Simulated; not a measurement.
A plane-wave run on Sr$_{2}$TaGaO$_{6}$

The input, for the program (plane waves, PAW):

```yaml
crystal:
  lattice:
    - [-0.000788, 5.673364, 0.00318]
    - [5.672437, -0.000788, 0.002662]
    - [2.83394, 2.834037, -4.015478]
  atoms:
    - { symbol: Sr, position: [0.734708, 0.220925, 0.536006] }
    - { symbol: Sr, position: [0.278276, 0.734982, 0.484835] }
    - { symbol: Ga, position: [0.006117, 0.024307, 0.969807] }
    - { symbol: Ta, position: [0.47835, 0.50862, 0.020385] }
    - { symbol: O, position: [0.252723, 0.24018, 0.500841] }
    - { symbol: O, position: [0.754611, 0.704203, 0.516326] }
    - { symbol: O, position: [0.279443, 0.289364, 0.936513] }
    - { symbol: O, position: [0.25639, 0.760179, 0.024141] }
    - { symbol: O, position: [0.789817, 0.69595, 0.988197] }
    - { symbol: O, position: [0.749084, 0.255168, 0.985395] }
kpoints:
  mp_grid: { grid: [4, 4, 5], shift: [0.5, 0.5, 0.0] }
magnetization:
  spin_polarized: false
scf:
  occupations: { method: fermi_dirac }
  lower_state_search: "off"
  max_iter: 200
hamiltonian:
  pseudopotentials: { kind: paw }
  xc: pbe
basis:
  ecutwfc: 420
  fft_grid_basis: typed
output:
  forces: true
  stress: true
  eigenvalues: true
  bader: true
  populations: true
  elf: true
  write_potential: true
  volumetric_format: npy
  dos:
    e_range: [-12, 8]
    de: 0.05
    projected: { site_lists: { Ga: [Ga], O: [O], Sr: [Sr], Ta: [Ta] } }
checkpoint:
  read: saved_state
```

The saved state is an earlier solution for the same cell, perhaps on another mesh. 

Output (shortened):

```
SCF iter   1: F=—  Δρ=6.36e-4  dr2=2.38e-4
SCF iter   2: F=—  Δρ=3.39e-4  dr2=5.35e-5
SCF iter   3: F=—  Δρ=1.63e-4  dr2=1.95e-5
SCF iter   4: F=—  Δρ=2.90e-5  dr2=8.66e-7
SCF iter   5: F=—  Δρ=2.04e-5  dr2=4.65e-7
SCF iter   6: F=-24219.5146 eV  Δρ=6.14e-6  dr2=4.49e-8
Free energy (F): -24219.5146 eV
Harris-Foulkes:  -24219.5146 eV  (|F-HF|=5.03e-9)
Internal energy: -24219.5146 eV  (E = F + TS)
E sigma→0 (E₀):  -24219.5146 eV
Entropy (-TS):    0.0000 eV (-0.000 meV/atom)
Fermi energy:    11.4810 eV
--- Per-component energies (eV) ---
  E_band       = -294.2279
  E_kinetic    = 2023.5420
  E_local      = -5788.3756  (includes V_loc(G=0)·N_el)
  E_nonlocal   = 1139.6996
  E_hartree    = 2160.8902
  E_xc         = -1077.8545
  E_vxc        = -1152.8600  (∫ρ·V_xc dr)
  E_paw        = -16733.8497  (= ΣΔE_a)
  E_vpaw       = -838.0293  (= ΣTr[D̂ρ^β])
  E_aug_tail   = 0.0147  (compensation charges beyond the density's cutoff)
  E_ewald      = -5943.5813
  E_smearing   =  0.0000  (= −TS)
--- Forces (eV/Å), atoms counted from 1 ---
  atom   1  Sr     0.8271    -0.2327     0.6656
  atom   2  Sr     0.7702    -0.4881    -0.6796
  atom   3  Ga     0.0780     0.2550    -2.2817
  atom   4  Ta    -3.2596     1.3006     2.8885
  atom   5  O     -0.3932    -0.3945     0.2352
  atom   6  O      1.6266    -0.6269     0.8528
  atom   7  O      0.1471    -0.3614    -1.3280
  atom   8  O      0.0506     0.2997     0.6031
  atom   9  O      2.1014    -0.1008    -0.1501
  atom  10  O     -1.9484     0.3490    -0.8058
--- Stress (GPa, compression-positive) ---
       -0.0799       0.6880       1.4939
        0.6880      -2.3673      -0.6199
        1.4939      -0.6199       1.3174
  P = ⅓ Tr σ = -0.3766 GPa (-3.766 kbar)
--- Bader charges: 10 sites ---
  site symbol  charge [e]  shift [e]
     0     Sr      1.5910     0.0000
     1     Sr      1.5888     0.0000
     2     Ga      1.8695     0.0089
     3     Ta      2.8154     0.0063
     4      O     -1.3146     0.0043
     5      O     -1.3168     0.0010
     6      O     -1.3274     0.0022
     7      O     -1.2794     0.0030
     8      O     -1.2848     0.0022
     9      O     -1.3417     0.0025
```

Origin: a strained cell with displaced atoms, so it need not be a known compound. Caveats: atoms or cell far from equilibrium.

Time and hardware: the run behind this (10 atoms in its input) took 1.9 min of wall time on 2 threads (processor not recorded). The program was a development build.
